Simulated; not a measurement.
## AlGaAs2 (zincblende [001] superlattice): the gap up the ladder of methods

Aim: the gap of AlGaAs2 (zincblende [001] superlattice) at several levels of theory on one structure, with the time that each takes.

Method: density functionals, hybrids and G0W0, plane waves, PAW.

## Step 1: The structure

The cell holds 24 atoms: 6 Ga, 12 As and 6 Al. Its edges and angles: a = 4.012 Å, b = 4.012 Å, c = 33.928 Å, α = 90.0°, β = 90.0°, γ = 90.0°. It derives from GaAs. Regions: GaAs, 12 atoms (6 Ga and 6 As); AlAs, 12 atoms (6 Al and 6 As). The structure's axis is c.

The structure was relaxed with PBEsol. The runs that relaxed it are not among those shown. The default PAW set here is soft_2. Its files were made with PBE.

## Step 2: PBEsol on the 6×6×2 mesh

Levels along a band path and on the mesh show where this functional puts the band edges.

This step: DFT, PBEsol, plane waves, PAW.

Contents of input.yaml:

```yaml
crystal:
  lattice:
    - [4.0116188033, 0.0, 0.0]
    - [0.0, 4.011633676, 0.0]
    - [0.0, 0.0, 33.9277027483]
  atoms:
    - { symbol: Ga, position: [0.0, 0.0, 0.0211749876] }
    - { symbol: As, position: [0.5, 0.0, 0.0627182764] }
    - { symbol: Ga, position: [0.5, 0.5, 0.1042460559] }
    - { symbol: As, position: [0.0, 0.5, 0.1457872286] }
    - { symbol: Ga, position: [0.0, 0.0, 0.187333534] }
    - { symbol: As, position: [0.5, 0.0, 0.2288788013] }
    - { symbol: Ga, position: [0.5, 0.5, 0.270423839] }
    - { symbol: As, position: [0.0, 0.5, 0.3119703057] }
    - { symbol: Ga, position: [0.0, 0.0, 0.3535113197] }
    - { symbol: As, position: [0.5, 0.0, 0.3950395134] }
    - { symbol: Ga, position: [0.5, 0.5, 0.4365828825] }
    - { symbol: As, position: [0.0, 0.5, 0.4782742975] }
    - { symbol: Al, position: [0.0, 0.0, 0.5199271283] }
    - { symbol: As, position: [0.5, 0.0, 0.5617091326] }
    - { symbol: Al, position: [0.5, 0.5, 0.603501562] }
    - { symbol: As, position: [0.0, 0.5, 0.6452984153] }
    - { symbol: Al, position: [0.0, 0.0, 0.6870879323] }
    - { symbol: As, position: [0.5, 0.0, 0.7288794014] }
    - { symbol: Al, position: [0.5, 0.5, 0.7706706768] }
    - { symbol: As, position: [0.0, 0.5, 0.8124604153] }
    - { symbol: Al, position: [0.0, 0.0, 0.8542570572] }
    - { symbol: As, position: [0.5, 0.0, 0.8960495688] }
    - { symbol: Al, position: [0.5, 0.5, 0.9378311232] }
    - { symbol: As, position: [0.0, 0.5, 0.9794839008] }
kpoints:
  mp_grid: { grid: [6, 6, 2] }
  band_path:
    path:
      - [[0.0, 0.0, 0.0], [0.5, 0.0, 0.0], [0.5, 0.5, 0.0], [0.0, 0.5, 0.0], [0.0, 0.0, 0.0], [0.0, 0.0, 0.5], [0.5, 0.0, 0.5], [0.5, 0.5, 0.5], [0.0, 0.5, 0.5], [0.0, 0.0, 0.5]]
      - [[0.5, 0.0, 0.0], [0.5, 0.0, 0.5]]
      - [[0.0, 0.5, 0.0], [0.0, 0.5, 0.5]]
      - [[0.5, 0.5, 0.0], [0.5, 0.5, 0.5]]
    npoints: 10
hamiltonian:
  xc: pbesol
scf:
  occupations: { method: fermi_dirac, width: 0.02 }
  n_extra_bands: 12
output:
  eigenvalues: true
  forces: true
  stress: true
  write_density: true
  write_potential: true
  elf: true
  volumetric_format: npy
```

The run is started by

```
$ dft run input.yaml --threads 3 --pin off --max-ram 92160MiB --backend cuda --events-out ev --progress --plain --runs-dir out --devices 1 --max-vram 13GiB  # rebuilt from the run's record
```

Numbers of over 12 decimals in the logs are rounded to 6 here.

The program printed:

```text
Warning: the atoms were moved onto the symmetric positions of the space group found under crystal.symmetry.tolerance 1.0e-5 (fractional; no operation is sought that the atoms, as they stand in a round, miss by more than twice it, and no atom is moved by as much as it), and the run uses the moved positions. Before a round's move an operation carried an atom to 2.51e-5 Å from where it should land, the largest such dist [...]
scf.n_extra_bands = 12 over 138 filled bands (N_el = 276.0): the run solves 150 bands
GPUs: using 1 of 1 available (devices: 1).
Engine: dft, x86_64-unknown-linux-gnu
Pseudopotentials: kind: paw
Pseudopotential: Ga, paw, valence charge 13, recommended cutoff 420 eV (normal), Ga.paw
Pseudopotential: As, paw, valence charge 15, recommended cutoff 420 eV (normal), As.paw
Pseudopotential: Al, paw, valence charge 3, recommended cutoff 420 eV (normal), Al.paw
Functional definition: PBEsol
  exchange = pbesol_x
  correlation = pbesol_c
device memory: the entry about to start is reckoned to put 8.4 GiB on a device that reports 40.5 GiB free (of which the cap on the GPU budget leaves the run 13.0 GiB)
GPU FFT provider: cuFFT
GPU libraries: cuBLAS 13.8.2, cuFFT 12.4.0, cuSOLVER 12.3.4
Crystal: 24 atoms, lattice volume = 546.003 Å³
Basis set: ecut = 420 eV, 10617 PW (Γ), exchange–correlation on 54×54×480 points (8 copies of the dense FFT grid, shifted against one another)
Bands: 150, of which v1, the nominal top of the filled ones, is band 138 counted from 1 (137 counted from 0)
Symmetry: 8 space group operations
Space group: P-4m2 (ITA 115), of the structure as read, at distance tolerance 8.2e-5 Å
k-points: 20 of 72
Non-local potential: Ga, projectors of the file, l = 0: 2, l = 1: 2, l = 2: 3, l = 3: 1
Non-local potential: As, projectors of the file, l = 0: 2, l = 1: 2, l = 2: 3, l = 3: 1
Non-local potential: Al, projectors of the file, l = 0: 2, l = 1: 2, l = 2: 1
PAW form: soft (Blöchl's): semilocal exchange-correlation on the pseudo side does not see the compensation charge
PAW frozen core: Ga, regenerated for the run's functional, and the local potential with it (the file was generated under x = pbe(κ = 0.804, μ = 0.219515), c = pbe(β = 0.066725))
PAW frozen core: As, regenerated for the run's functional, and the local potential with it (the file was generated under x = pbe(κ = 0.804, μ = 0.219515), c = pbe(β = 0.066725))
PAW frozen core: Al, regenerated for the run's functional, and the local potential with it (the file was generated under x = pbe(κ = 0.804, μ = 0.219515), c = pbe(β = 0.066725))
PAW one-centre angular grid: Ga, 590 points (default); XC on 64 Gauss nodes
PAW one-centre angular grid: As, 590 points (default); XC on 64 Gauss nodes
PAW one-centre angular grid: Al, 110 points (default); XC on 64 Gauss nodes
Initial density: superposition of atomic densities (neutral atoms: chi_scale 0, normalization atom), corrected by the library's trained network
Initial wavefunctions: pseudopotential atomic-orbital guess
GPU buffer pool allocated for 174960 grid points (all kernels)
GPU transforms: local potential and band sums: pruned to the plane-wave sphere, on 27×27×240
Functional: x = pbesol(κ = 0.804, μ = 0.123457), c = pbesol(β = 0.046)
SCF iter   1: F=—  HF=-83371.760638 eV  |F-HF|=—  |Δ(HF+E_count)|=         —  Δρ=2.96e-3  dr2=8.91e-2  ethr=1.77e-3  ⟨swp⟩=6.2  Hψ=11488  notcnv=0
preconditioner: auto → Resta (q_TF=auto, 2.435 Å⁻¹)  ε∞=4.1  [insulator: Δε(μ)=0.902 eV  Ē_g=11.244 eV  σ=0.020 eV  W_gap=1.00  n_scr=154 (ndim 8)  ℏωp=19.8 eV  f_vac=0.039  D(μ)=0.00/eV (n_scr^D=0)  ε∞_Penn≈4.1]
SCF iter   2: F=—  HF=-83371.730880 eV  |F-HF|=—  |Δ(HF+E_count)|=   2.98e-2  Δρ=1.64e-3  dr2=2.47e-2  ethr=3.23e-5  ⟨swp⟩=2.9  Hψ=6116  notcnv=0  defer=119
SCF iter   3: F=—  HF=-83371.728686 eV  |F-HF|=—  |Δ(HF+E_count)|=   2.19e-3  Δρ=6.14e-4  dr2=9.80e-3  ethr=8.96e-6  ⟨swp⟩=2.1  Hψ=3578  notcnv=0  defer=119
SCF iter   4: F=—  HF=-83371.728102 eV  |F-HF|=—  |Δ(HF+E_count)|=   5.85e-4  Δρ=2.40e-4  dr2=1.38e-3  ethr=3.55e-6  ⟨swp⟩=2.0  Hψ=3486  notcnv=0  defer=119
SCF iter   5: F=—  HF=-83371.727906 eV  |F-HF|=—  |Δ(HF+E_count)|=   1.96e-4  Δρ=1.13e-4  dr2=9.18e-5  ethr=5.01e-7  ⟨swp⟩=2.1  Hψ=3637  notcnv=0  defer=119
SCF iter   6: F=—  HF=-83371.729046 eV  |F-HF|=—  |Δ(HF+E_count)|=   1.14e-3  Δρ=4.01e-5  dr2=1.39e-5  ethr=3.33e-8  ⟨swp⟩=2.0  Hψ=5659  notcnv=0  defer=119
SCF iter   7: F=—  HF=-83371.729049 eV  |F-HF|=—  |Δ(HF+E_count)|=   2.73e-6  Δρ=1.60e-5  dr2=9.66e-7  ethr=5.02e-9  ⟨swp⟩=2.0  Hψ=5312  notcnv=0  defer=119
SCF iter   8: F=—  HF=-83371.729050 eV  |F-HF|=—  |Δ(HF+E_count)|=   7.91e-7  Δρ=4.14e-6  dr2=1.00e-7  ethr=3.50e-10  ⟨swp⟩=2.0  Hψ=5416  notcnv=0  defer=119
SCF iter   9: F=-83371.729050 eV  HF=-83371.729050 eV  |F-HF|=3.04e-9  |Δ(HF+E_count)|=   9.61e-8  Δρ=1.33e-6  dr2=2.10e-8  ethr=3.62e-11  ⟨swp⟩=14.0  Hψ=26776  notcnv=0
SCF 1 converged in 9 iterations: F = -83371.729050 eV  dr2 = 2.10e-8
[...]
device memory: the entry about to start is reckoned to put 9.0 GiB on a device that reports 40.5 GiB free (of which the cap on the GPU budget leaves the run 13.0 GiB)
NSCF: frozen V_eff on 124 k-points
SCF converged after 9 iterations
Free energy (F): -83371.729050 eV
Harris-Foulkes:  -83371.729050 eV  (|F-HF|=3.04e-9)
Internal energy: -83371.729050 eV  (E = F + TS)
E sigma→0 (E₀):  -83371.729050 eV
Fermi energy:    7.674631 eV
--- Per-component energies (eV) ---
  E_band       = -3562.861796
  E_kinetic    = 2075.390583
  E_local      = -66439.212339  (includes V_loc(G=0)·N_el)
  E_nonlocal   = -5399.313225
  E_hartree    = 33699.335897
  E_xc         = -1590.764655
  E_vxc        = -1473.862945  (∫ρ·V_xc dr)
  E_paw        = -35946.412806  (= ΣΔE_a)
  E_vpaw       = 275.455123  (= ΣTr[D̂ρ^β])
  E_aug_tail   = -0.000750  (compensation charges beyond the density's cutoff)
  E_ewald      = -9787.641601
  E_core_change = 16.889845  (= ΣΔE_core)
  E_smearing   = -0.000000  (= −TS)
  E_closure    = 0.000000  (closes the sum)
  Σ components = -83371.729050   (vs F -83371.729050, Δ=0.00e0)
--- Forces (eV/Å), atoms counted from 1 ---
  atom   1  Ga    -0.00000000     0.00000000    -0.00027738
  atom   2  As     0.00000000     0.00000000    -0.00047305
  atom   3  Ga     0.00000000     0.00000000     0.00018523
  atom   4  As     0.00000000     0.00000000    -0.00008888
  atom   5  Ga    -0.00000000     0.00000000     0.00004660
  atom   6  As    -0.00000000     0.00000000     0.00000000
  atom   7  Ga    -0.00000000     0.00000000    -0.00004660
  atom   8  As     0.00000000     0.00000000     0.00008888
  atom   9  Ga    -0.00000000     0.00000000    -0.00018523
  atom  10  As     0.00000000     0.00000000     0.00047305
  atom  11  Ga     0.00000000     0.00000000     0.00027738
  atom  12  As     0.00000000     0.00000000     0.00014630
  atom  13  Al    -0.00000000     0.00000000    -0.00024120
  atom  14  As     0.00000000     0.00000000     0.00075187
[...]
atom  20  As     0.00000000     0.00000000    -0.00008964
  atom  21  Al     0.00000000     0.00000000     0.00023661
  atom  22  As     0.00000000     0.00000000    -0.00075187
  atom  23  Al     0.00000000     0.00000000     0.00024120
  atom  24  As     0.00000000     0.00000000    -0.00014630
  max |Σ_I F_I| component: 2.17e-18 eV/Å
--- Stress (GPa, compression-positive) ---
        0.008664       0.000000      -0.000000
        0.000000       0.008664       0.000000
        0.000000       0.000000       0.004780
  P = ⅓ Tr σ = 0.0074 GPa (0.074 kbar)
--- Band table (eV; the first three rows and the last of 20) ---
  k-point 0: bands = [... 134 lower, 6.8337, 7.1334, 7.1930, 7.1930, 8.1330, 8.2842, 8.4708, 8.6684, ... 8 higher]
  k-point 1: bands = [... 134 lower, 6.9122, 6.9265, 7.1808, 7.1808, 8.2709, 8.2973, 8.5047, 8.6780, ... 8 higher]
  k-point 2: bands = [... 134 lower, 6.8009, 6.8132, 6.8557, 7.0982, 8.7619, 8.9347, 9.0142, 9.0267, ... 8 higher]
  k-point 19: bands = [... 134 lower, 4.6189, 4.6229, 4.6302, 4.6354, 8.3901, 8.4184, 8.7132, 8.7153, ... 8 higher]
```

Elapsed: 21 s, on 1 × NVIDIA H100 80GB HBM3 (shared by 6 runs) with 3 threads of AMD EPYC 7R13 (Zen 3), shared host; peak memory 1.7 GiB; 48 s of CPU time.

The column dr2 measures how far the density is from self-consistency, as an energy; F and HF (Harris–Foulkes) agree once it is small.

Numbers from this step:

- pressure: 0.007369 GPa
- filled bands: 138
- gap: 0.9400 eV
- valence top at: Γ
- conduction bottom at: Γ
- least direct gap: 0.9400 eV

Over mesh and path the gap is 0.940 eV, direct, at k = Γ. The program's warnings for this run: structure snapped to symmetry.

## Step 3: PBEsol+SOC on the 6×6×2 mesh

This run has two-component orbitals with spin-orbit coupling.

This step: DFT, PBEsol with spin-orbit coupling, plane waves, PAW.

input.yaml, as its differences from that of step 2:

```diff
@@ -34,7 +34,11 @@
     path:
-      - [[0.0, 0.0, 0.0], [0.5, 0.0, 0.0], [0.5, 0.5, 0.0], [0.0, 0.5, 0.0], [0.0, 0.0, 0.0], [0.0, 0.0, 0.5], [0.5, 0.0, 0.5], [0.5, 0.5, 0.5], [0.0, 0.5, 0.5], [0.0, 0.0, 0.5]]
-      - [[0.5, 0.0, 0.0], [0.5, 0.0, 0.5]]
-      - [[0.0, 0.5, 0.0], [0.0, 0.5, 0.5]]
-      - [[0.5, 0.5, 0.0], [0.5, 0.5, 0.5]]
-    npoints: 10
+      - [0.0, 0.0, 0.0]
+      - [0.5, 0.0, 0.0]
+      - [0.5, 0.5, 0.0]
+      - [0.0, 0.5, 0.0]
+      - [0.0, 0.0, 0.5]
+      - [0.5, 0.0, 0.5]
+      - [0.5, 0.5, 0.5]
+      - [0.0, 0.5, 0.5]
+    npoints: 1
 hamiltonian:
@@ -43,3 +47,6 @@
   occupations: { method: fermi_dirac, width: 0.02 }
-  n_extra_bands: 12
+  n_extra_bands: 24
+magnetization:
+  noncollinear: true
+  spin_orbit: true
 output:
```

The program printed:

```text
[...]
GPUs: using 1 of 1 available (devices: 1).
[...]
non-collinear run that drives no moment, with spin-orbit: no starting moment large enough to seed its density (crystal.atoms[].spin), no starting occupations that ask for one, no magnetisation constraint and no magnetic field, so the semilocal B_xc is pinned to zero
[...]
GPU FFT provider: cuFFT
GPU libraries: cuBLAS 13.8.2, cuFFT 12.4.0, cuSOLVER 12.3.4
Crystal: 24 atoms, lattice volume = 546.003 Å³
Basis set: ecut = 420 eV, 10617 PW (Γ), exchange–correlation on 54×54×480 points (8 copies of the dense FFT grid, shifted against one another)
Bands: 300, of which v1, the nominal top of the filled ones, is band 276 counted from 1 (275 counted from 0)
Symmetry: 8 space group operations + 8 with time reversal
[...]
k-points: 20 of 72
[...]
atom   8  As    -0.00000000     0.00000000     0.00011279
[...]
atom  21  Al    -0.00000000     0.00000000     0.00023138
  atom  22  As    -0.00000000     0.00000000    -0.00075804
  atom  23  Al     0.00000000     0.00000000     0.00024931
  atom  24  As    -0.00000000     0.00000000     0.00030649
  max |Σ_I F_I| component: 3.89e-27 eV/Å
--- Stress (GPa, compression-positive) ---
        0.003515       0.000000      -0.000000
        0.000000       0.003515       0.000000
       -0.000000       0.000000       0.000539
  P = ⅓ Tr σ = 0.0025 GPa (0.025 kbar)
--- Band table (eV; the first three rows and the last of 20) ---
  k-point 0: bands = [... 272 lower, 7.2534, 7.2534, 7.2983, 7.2983, 8.1356, 8.1356, 8.2838, 8.2838, ... 20 higher]
  k-point 1: bands = [... 272 lower, 7.1505, 7.1505, 7.2851, 7.2851, 8.2703, 8.2703, 8.3016, 8.3016, ... 20 higher]
  k-point 2: bands = [... 272 lower, 6.9086, 6.9207, 7.1225, 7.1267, 8.7567, 8.7659, 8.9305, 8.9380, ... 20 higher]
  k-point 19: bands = [... 272 lower, 4.6824, 4.6824, 4.6845, 4.6845, 8.3893, 8.3893, 8.4177, 8.4177, ... 20 higher]
[key lines of the parts left out:]
SCF converged after 11 iterations
Magnetization: |M| = 0.0000 μB,  M = (+0.0000, +0.0000, +0.0000) μB
Free energy (F): -83373.646862 eV
Fermi energy:    7.721768 eV
```

Elapsed: 27 s, on 1 × NVIDIA H100 80GB HBM3 (shared by 6 runs) with 3 threads; peak memory 4 GiB.

Numbers from this step:

* pressure: 0.002523 GPa
* gap: 0.8373 eV
* valence top at: Γ
* conduction bottom at: Γ
* least direct gap: 0.8373 eV

Over mesh and listed points the gap is 0.837 eV, direct, at k = Γ. PBEsol+SOC against PBEsol: 0.837 − 0.940 = −0.103 eV, with the same mesh, set of files (read in its fully relativistic form for the spin-orbit run) and cutoff, and both edges at the same k points. The spin-orbit run sees mesh and listed points alone, so its gap is an upper bound: the coupling can move an edge off these points, the more so as this crystal has no centre of inversion, and the change over the zone, its sign included where it is small, is not known. The program's warnings for this run: structure snapped to symmetry.

## Step 4: HSE06 on the 4×4×1 mesh

HSE06 mixes in a quarter of exact exchange at short range.

This step: DFT, HSE06, plane waves, PAW.

input.yaml, as its differences from that of step 3:

```diff
@@ -31,3 +31,3 @@
 kpoints:
-  mp_grid: { grid: [6, 6, 2] }
+  mp_grid: { grid: [4, 4, 1] }
   band_path:
@@ -44,16 +44,7 @@
 hamiltonian:
-  xc: pbesol
+  xc: hse06
 scf:
-  occupations: { method: fermi_dirac, width: 0.02 }
-  n_extra_bands: 24
-magnetization:
-  noncollinear: true
-  spin_orbit: true
+  occupations: { method: fixed }
+  n_extra_bands: 12
 output:
   eigenvalues: true
-  forces: true
-  stress: true
-  write_density: true
-  write_potential: true
-  elf: true
-  volumetric_format: npy
```

The program printed:

```text
[...]
GPUs: using 1 of 1 available (devices: 1).
[...]
davidson cushion auto → on  (no smearing: the cushion is to keep the highest requested band from converging to the state above it; pin scf.eigensolver.cushion to override)
[...]
GPU FFT provider: cuFFT
GPU libraries: cuBLAS 13.8.2, cuFFT 12.4.0, cuSOLVER 12.3.4
Crystal: 24 atoms, lattice volume = 546.003 Å³
Basis set: ecut = 420 eV, 10617 PW (Γ)
[...]
E sigma→0 (E₀):  -84227.112690 eV
Fermi energy:    6.891451 eV
[...]
--- Band table (eV; the first three rows and the last of 6) ---
  k-point 0: bands = [... 134 lower, 6.5103, 6.8613, 6.8915, 6.8915, 8.6863, 8.8045, 8.9036, 9.1004, ... 8 higher]
  k-point 1: bands = [... 134 lower, 6.1817, 6.2635, 6.3913, 6.6366, 9.4360, 9.5172, 9.5523, 9.7030, ... 8 higher]
  k-point 2: bands = [... 134 lower, 5.7668, 5.7723, 5.7763, 5.7774, 8.9897, 9.0115, 9.6111, 9.6278, ... 8 higher]
  k-point 5: bands = [... 134 lower, 4.1732, 4.1758, 4.1801, 4.1801, 8.7705, 8.7935, 9.3491, 9.3868, ... 8 higher]
[key lines of the parts left out:]
Free energy (F): -84227.112690 eV
```

Run time: 2.6 min. Hardware: 1 × NVIDIA H100 80GB HBM3 (shared by 6 runs) with 3 threads; peak memory 2.6 GiB.

Numbers from this step:

- gap: 1.795 eV
- valence top at: Γ
- conduction bottom at: Γ
- least direct gap: 1.795 eV
- exact-exchange fraction: 0.25

Over mesh and listed points the gap is 1.795 eV, direct, at k = Γ. HSE06 against PBEsol: 1.795 − 0.940 = +0.855 eV. The runs also differ in mesh (6×6×2 and 4×4×1), so how much of this comes from the functional alone is not known. The program's warnings for this run: structure snapped to symmetry.

(Part 1 of 2 ends here.)

[Paths, hosts, dates, memory and timing lines, banners, echoed tables and standing remarks are left out of the program output.]

[Logs are printed without paths, hosts, clocks, repeated set-up lines and the standing remarks that a program may print on its own settings, such as how far it seeks lower states.]

[Runs of the session that timed out or met a known fault of the program may be left out.]

[Cells called generated may have been cut or substituted from an entry of the Crystallography Open Database or the Materials Project.]

[Hosts, paths, dates, database ids (printed as entryN), source tags and the programs' standing remarks are cut or masked in the printed files.]

[Where an RPA ε∞ is given, it is that of the G0W0 mesh and is not shown converged in it. Names of k-points follow the symmetry that the program found, which can be lower than the space group named. Band edges on a path are those of the sampled points; other points can move an edge, and change direct to indirect where valleys lie close.]

[Hybrid gaps are those of their k-mesh and are not shown converged in it.]
